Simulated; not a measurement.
Suppose Ti2C takes space group P4/mmm (No. 123), with Ti on 1a and 1d; C on 1b. The cell of Ti2C is invented: ordered vacancies on the anion sites of rock salt (occupants of the shared sites, in ratio, C: 1, vacant: 1).

Level of theory: DFT PBE, scalar-relativistic, plane waves, PAW. Cutoff 420 eV, Γ-centred mesh, Gaussian smearing, no spin polarisation.

The zero of energy is the elements' standard structures at the same level; no fitted shifts are applied.

Problem. Which cell and coordinates does it relax to?

Solution.

Space group P4/mmm (No. 123). a = 3.057 Å, b = 3.057 Å, c = 4.199 Å, α = 90.00°, β = 90.00°, γ = 90.00°
```tsv
atom	site	symmetry	x	y	z
Ti	1a	4/mmm	0.0000	0.0000	0.0000
Ti	1d	4/mmm	0.5000	0.5000	0.5000
C	1b	4/mmm	0.0000	0.0000	0.5000
```

Around Ti on its first site lie 2 C at 2.10 Å and 12 Ti at 3.01–3.06 Å; Ti on its second site has 4 C at 2.16 Å and 12 Ti at 3.01–3.06 Å; C has 6 Ti at 2.10–2.16 Å. Another local minimum with the same sites may exist.

Problem. Where does its energy lie, and is it a metal?

Solution. The formation energy is −0.51 eV/atom and the gap on the 16×16×12 mesh of the 3-atom cell is 0 eV (a metal). It lies below the elements, which doesn't yet make it stable against other compounds or structures.

The last run used Gaussian smearing of 0.10 eV. The reference form of C is held partly by dispersion forces, which this level lacks. Symmetry constrained the relaxation, so the result can be a saddle point.

Wall-clock times with 3 atoms in the input, where recorded: PBE single point (2 runs), 3 to 5.2 s each; PBE cell relaxation (2 runs), 7 to 49 s each. They ran on one thread of Arm Neoverse V2. Launch command: `dft run input.yaml --threads 1 --pin off --max-ram 2048MiB --backend cpu --events-out ev --progress --plain --runs-dir out`. This isn't a like-for-like benchmark. The hosts were shared, so the times are rough. The program was a development build.
